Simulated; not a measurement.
InP (zincblende), relaxed with r2SCAN in a plane-wave code: the symmetry is F-43m (No. 216, cubic); conventional cell a = 5.908 Å, 25.77 Å³ an atom. In has 4 P at 2.56 Å; P has 4 In at 2.56 Å. The cell was then strained (x, y and z are the cube axes), with the atoms relaxed again; stress is positive in compression. The values are computed, spin-unpolarised, and not measurements.

- Uniaxial -1.0 % along z, other directions held: r2SCAN's stress changes by +0.99 GPa along the strain and +0.55 GPa across it.
- Isotropic -1.0 % on every length: the pressure changes by +2.20 GPa, and the HSE06 gap (Γ) goes from 1.357 to 1.542 eV.
- Epitaxial strain of -1.0 % in the (001) plane: the free normal strain is +1.05 % and the in-plane stress changes by +0.98 GPa.
- In that film r2SCAN's threefold valence top at Γ splits as 2+1 from the top, by 0.104 eV.
- Uniaxial strain of -1.87 % along [111], atoms relaxed: the xy stress changes by +0.559 GPa.

**Estimate C₁₁, C₁₂ and the bulk modulus from the uniaxial step.** With compression positive, C₁₁ ≈ −Δσ∥/ε = (-0.99)/(-0.0100) = 99 GPa and C₁₂ ≈ (-0.55)/(-0.0100) = 55 GPa; B = (C₁₁ + 2C₁₂)/3 = 70 GPa. A one-sided step carries third-order terms: it reads high by some per cent.

**What bulk modulus does the isotropic step give?** Δ ln V = 3 ln(0.9900) = -0.0302, so B ≈ −ΔP/Δ ln V = 73 GPa, against 70 GPa from C₁₁ and C₁₂; one-sided steps of finite size carry third-order terms.

**Give the volume deformation potential of that gap and its pressure coefficient.** a_V = ΔE_g/Δ ln V = (+0.185)/(-0.0302) = -6.14 eV; dE_g/dP = −a_V/B = +84 meV/GPa, with HSE06's gap and r2SCAN's modulus.

**What do the film's normal strain and stress say about the elastic constants?** ε⊥/ε∥ = (+0.0105)/(-0.0100) = -1.05, which linear elasticity sets to −2C₁₂/C₁₁ = -1.11 from the uniaxial step. The biaxial modulus is M = −Δσ/ε∥ = 98 GPa (C₁₁ + C₁₂ − 2C₁₂²/C₁₁ = 93 GPa).

**How much elastic energy does the film store, with 25.77 Å³ an atom?** u = M ε∥² = −Δσ ε∥ = -0.98 × (-0.0100) = 0.0098 GPa, and 1 GPa Å³ is 6.2415 meV: 1.58 meV an atom. The total energies of the two runs differ by 1.49 meV an atom.

**Extract the shear deformation potential b.** Without spin-orbit coupling the splitting is 3|b| |ε_zz − ε_xx| = 3|b| × 0.0205, so |b| = 0.104/0.0615 = 1.69 eV.

**Estimate C₄₄.** A strain ε along [111] has ε_xy = ε/3 = -0.00623, an engineering shear of 2ε/3, so C₄₄ ≈ −Δσ_xy/(2ε/3) = 45 GPa, atoms relaxed.

Spin-orbit coupling is left out, which matters wherever the heavy atoms make up the band edges.

The meshes of the hybrids are coarse, so their gaps aren't converged to the digits shown.

Wall times with 2 atoms in the input: r2SCAN single point (5 runs), 2.2 to 5.7 s each on 2 to 4 threads; HSE06 single point (2 runs), 25 s to 1.9 min each on 2 to 4 threads, plus one NVIDIA H100 GPU for one of the runs. They ran on 2 to 4 threads of AMD EPYC 7R13 (Zen 3) or Intel Xeon at 2.5 GHz (Skylake/Cascade Lake), where recorded, plus one NVIDIA H100 GPU for one of the runs. Launch command of the longest: `dft run input.yaml --threads 4 --pin off --max-ram 4608MiB --backend cpu --events-out ev --progress --plain --runs-dir out`. The times give a sense of scale, and aren't a controlled comparison. Some hosts were shared, so the times are rough. The program was a development build.
